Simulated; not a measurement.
# CoN: pressure against volume, part 2 of 2

How stiff is CoN, and at what volume does the pressure vanish? The cell is scaled evenly, atoms carried along, and solved with LAPW, PAW and all-electron datasets made for the crystal.

DFT PBE; a cell built from a prototype (zincblende type), not taken from measurement. «Crystal datasets» are all-electron PAW datasets made for this crystal. Earlier steps stand in the parts before.

## 9. Volume × 1.06, LAPW

input.yaml

```yaml
crystal:
  lattice:
    - [0.0, 2.1655660059, 2.1655660059]
    - [2.1655660059, 0.0, 2.1655660059]
    - [2.1655660059, 2.1655660059, 0.0]
  atoms:
    - { symbol: Co, position: [0.0, 0.0, 0.0], spin: 2.0 }
    - { symbol: "N", position: [0.25, 0.25, 0.25] }
magnetization:
  spin_polarized: true
kpoints:
  mp_grid: { grid: [16, 16, 16] }
scf:
  occupations: { method: fermi_dirac, width: 0.03 }
hamiltonian:
  xc: pbe
  pseudopotentials: { kind: all_electron, lapw: { basis_error: 0.0005 } }
output:
  forces: true
  stress: true
  eigenvalues: true
```

The log of the run (excerpt; [...] marks lines left out):

```text
LAPW: plane waves up to 11.335 Å⁻¹, error target 5.0e-4 eV per atom; small_component_spin mean_spin; N in spheres of 0.826 Å, 7 of its electrons in bands, Dirac shells []; Co in spheres of 1.049 Å, 17 of its electrons in bands, Dirac shells []
[...]
Pseudopotentials: kind: all_electron
Pseudopotential: Co, LAPW, valence charge 17, Koelling and Harmon's equation, gaussian nucleus
Pseudopotential: N, LAPW, valence charge 7, Koelling and Harmon's equation, gaussian nucleus
Functional definition: PBE
[...]
Crystal: 2 atoms, lattice volume = 20.312 Å³
Basis set: ecut = 489.49065721873757 eV, 531 PW (Γ), exchange–correlation at level 2
Bands: 17, of which v1, the nominal top of the filled ones, is band 12 counted from 1 (11 counted from 0)
Symmetry: 24 space group operations
Space group: F-43m (ITA 216), of the structure as read, at distance tolerance 2.7e-5 Å
Magnetic group: BNS 216.74 (UNI 1576), of the structure as read, at distance tolerance 2.7e-5 Å
k-points: 145 of 4096 (time reversal used)
[...]
WARN: the starting moments were not kept: the SCF closed with an absolute magnetisation of 9.9e-7 μB, where they sum to 2 μB in size (1 site). That is at most 0.1 of that sum. Measured as dr2_m measures the in/out step, that magnetisation stands 3.5e-13 eV from none, at or under the [...]
SCF converged after 13 iterations
Magnetization: 0.0000 μB (12.0000 up, 12.0000 down)
Absolute magnetization: 0.0000 μB (∫|ρ↑−ρ↓|)
Spin contamination: 0.0000 ħ² per cell (⟨S²⟩ above its minimum at these occupations)
Per-site moments (μB) at R_I (Å): [(8.623021408027398e-7, 1.049203380725623), (8.69754956944746e-8, 0.8262317660096171)]
Free energy (F): -39407.447985 eV
[...]
E sigma→0 (E₀):  -39407.445438 eV
Entropy (-TS):   -0.005094 eV (-2.547 meV/atom)
Fermi energy:    13.257243 eV
[...]
--- Forces (eV/Å), atoms counted from 1 ---
  atom   1  Co     0.00000000    -0.00000000    -0.00000000
  atom   2  N     -0.00000000     0.00000000     0.00000000
[...]
--- Stress (GPa, compression-positive) ---
      -12.784118       0.000000       0.000000
        0.000000     -12.784118      -0.000000
        0.000000      -0.000000     -12.784118
  P = ⅓ Tr σ = -12.7841 GPa (-127.841 kbar)
--- Band table (eV; the first three rows and the last of 290) ---
  k-point 0 ↑: bands = ["-364.5907", "-82.3505", "-45.6273", "-45.6273", "-45.6273", "-3.4616", "7.8105", "7.8105", "7.8105", "11.5079", "11.5079", "16.1979", "16.1979", "16.1979", "16.7469", "28.3292", "28.3292"]
[...]
```

Run time: 2.2 min. Hardware: 1 thread, shared host.

In short: pressure -12.78 GPa; no gap; the start moments died away.

## 10. Volume × 1.06, PAW

Edit input.yaml of step 9 so:

```diff
@@ -16,3 +16,3 @@
   xc: pbe
-  pseudopotentials: { kind: all_electron, lapw: { basis_error: 0.0005 } }
+  pseudopotentials: { kind: paw }
 output:
@@ -21 +21,2 @@
   eigenvalues: true
+  efg: { contact_densities: true }
```

The log of the run (excerpt; [...] marks lines left out):

```text
[...]
[... 4 set-up lines as earlier in the session ...]
[...]
Crystal: 2 atoms, lattice volume = 20.312 Å³
Basis set: ecut = 420 eV, 411 PW (Γ), exchange–correlation on 48×48×48 points (8 copies of the dense FFT grid, shifted against one another)
Bands: 16, of which v1, the nominal top of the filled ones, is band 11 counted from 1 (10 counted from 0)
[... 2 set-up lines as earlier in the session ...]
Magnetic group: BNS 216.74 (UNI 1576), of the structure as read, at distance tolerance 2.7e-5 Å
k-points: 145 of 4096 (time reversal used)
[...]
Starting moments: Σ|m| = 2 μB on 1 of 2 sites
[...]
WARN: the starting moments were not kept: the SCF closed with an absolute magnetisation of 4.2e-6 μB, where they sum to 2 μB in size (1 site). That is at most 0.1 of that sum. Measured as dr2_m measures the in/out step, that magnetisation stands 4.2e-11 eV from none, at or under the [...]
--- Forces (eV/Å), atoms counted from 1 ---
  atom   1  Co    -0.00000000     0.00000000    -0.00000000
  atom   2  N      0.00000000     0.00000000     0.00000000
[...]
--- Stress (GPa, compression-positive) ---
      -12.771070      -0.000000       0.000000
       -0.000000     -12.771070      -0.000000
        0.000000      -0.000000     -12.771070
  P = ⅓ Tr σ = -12.7711 GPa (-127.711 kbar)
--- PAW observables at the nuclei: V_zz in 10²¹ V/m², potentials from the cell's mean, atoms counted from 1 ---
  atom   1  Co V_zz =    -0.000000   η = 0.0000   by run symmetry: forbidden
            electrostatic potential = -3386.519532 V   contact ρ = 114693.291167 e/Å³   contact ρ_s (e/Å³): all electrons -0.000001, valence +0.000010
  atom   2  N  V_zz =    +0.000000   η = 0.0000   by run symmetry: forbidden
            electrostatic potential = -517.366885 V   contact ρ = 1417.045011 e/Å³   contact ρ_s (e/Å³): all electrons +0.000005, valence +0.000005
--- Band table (eV; the first three rows and the last of 290) ---
  k-point 0 ↑: bands = ["-82.6145", "-45.8853", "-45.8853", "-45.8853", "-3.7309", "7.5486", "7.5486", "7.5486", "11.2499", "11.2499", "15.9410", "15.9410", "15.9410", "16.4810", "28.0259", "28.0259"]
[...]
```

Run time: 17 s. Hardware: 1 thread, shared host.

In short: pressure -12.77 GPa; no gap; the start moments died away.

## 11. Volume × 1.06, crystal datasets

Edit input.yaml of step 10 so:

```diff
@@ -16,3 +16,3 @@
   xc: pbe
-  pseudopotentials: { kind: paw }
+  pseudopotentials: { kind: all_electron, datasets: crystal }
 output:
```

The log of the run (excerpt; [...] marks lines left out):

```text
[...]
[... 1 set-up line as earlier in the session ...]
Pseudopotential: Co, paw, valence charge 17, recommended cutoff 500 eV (normal), Koelling and Harmon's equation, gaussian nucleus
Pseudopotential: N, paw, valence charge 5, recommended cutoff 500 eV (normal), Koelling and Harmon's equation, gaussian nucleus
[... 1 set-up line as earlier in the session ...]
[...]
a search for the magnetic state begins, with frozen cores and fixed partial waves. It gives no result and prints no iterations
the search for the magnetic state of this step took 12 SCF iterations with frozen cores. It stayed in its first state, in which the spheres begin
Crystal: 2 atoms, lattice volume = 20.312 Å³
Basis set: ecut = 500 eV, 531 PW (Γ), exchange–correlation on 48×48×48 points (8 copies of the dense FFT grid, shifted against one another)
Bands: 16, of which v1, the nominal top of the filled ones, is band 11 counted from 1 (10 counted from 0)
[... 2 set-up lines as earlier in the session ...]
[...]
WARN: the starting moments were not kept: the SCF closed with an absolute magnetisation of 1.4e-6 μB, where they sum to 2 μB in size (1 site). That is at most 0.1 of that sum. Measured as dr2_m measures the in/out step, that magnetisation stands 3.7e-12 eV from none, at or under the [...]
--- Forces (eV/Å), atoms counted from 1 ---
  atom   1  Co     0.00000000    -0.00000000    -0.00000000
  atom   2  N     -0.00000000     0.00000000    -0.00000000
[...]
--- Stress (GPa, compression-positive) ---
      -12.785277       0.000000       0.000000
        0.000000     -12.785277      -0.000000
        0.000000      -0.000000     -12.785277
  P = ⅓ Tr σ = -12.7853 GPa (-127.853 kbar)
--- PAW observables at the nuclei: V_zz in 10²¹ V/m², potentials from the cell's mean, atoms counted from 1 ---
  atom   1  Co V_zz =    +0.000000   η = 0.0000   by run symmetry: forbidden
            electrostatic potential = -3386.418625 V   contact ρ = 114757.377095 e/Å³   contact ρ_s (e/Å³): all electrons -0.000000, valence +0.000006
  atom   2  N  V_zz =    -0.000000   η = 0.0000   by run symmetry: forbidden
            electrostatic potential = -517.413029 V   contact ρ = 1417.310048 e/Å³   contact ρ_s (e/Å³): all electrons +0.000002, valence +0.000001
--- Band table (eV; the first three rows and the last of 290) ---
  k-point 0 ↑: bands = ["-82.3505", "-45.6273", "-45.6273", "-45.6273", "-3.4616", "7.8105", "7.8105", "7.8105", "11.5079", "11.5079", "16.1979", "16.1979", "16.1979", "16.7469"]
[...]
```

Wall time 61 s (1 thread, shared host).

In short: pressure -12.79 GPa; no gap; the start moments died away.

## 12. All volumes together

The rows at scale 1 come from earlier runs of the unscaled cell with the same settings.

| method | volume (Å³/atom) | F above the lowest (meV/atom) | pressure (GPa) |
| --- | --- | --- | --- |
| LAPW | 9.011 | 29.2 | 17.42 |
| LAPW | 9.294 | 6.9 | 8.04 |
| LAPW | 9.581 | 0.0 | -0.07 |
| LAPW | 9.868 | 6.5 | -6.95 |
| LAPW | 10.156 | 24.3 | -12.78 |
| PAW | 9.011 | 29.5 | 17.53 |
| PAW | 9.294 | 7.1 | 8.13 |
| PAW | 9.581 | 0.0 | 0.00 |
| PAW | 9.868 | 6.3 | -6.91 |
| PAW | 10.156 | 24.2 | -12.77 |
| crystal datasets | 9.011 | – | 17.42 |
| crystal datasets | 9.581 | – | -0.07 |
| crystal datasets | 10.156 | – | -12.79 |

## 13. What came out

What follows sums up all 2 parts.

```
                      quantity          value
     equilibrium volume (LAPW)  9.578 Å³/atom
           bulk modulus (LAPW)        249 GPa
its pressure derivative (LAPW)            4.5
      equilibrium volume (PAW)  9.581 Å³/atom
            bulk modulus (PAW)        249 GPa
 its pressure derivative (PAW)            4.4
```

What this shows: By LAPW, the pressure vanishes at 9.58 Å³/atom (less than 0.1 % from the starting cell) and the bulk modulus there is 249 GPa (Birch-Murnaghan, third order). PAW's volume lies +0.03 % and its modulus +0.2 % from LAPW's. No thermal or zero-point expansion is included.
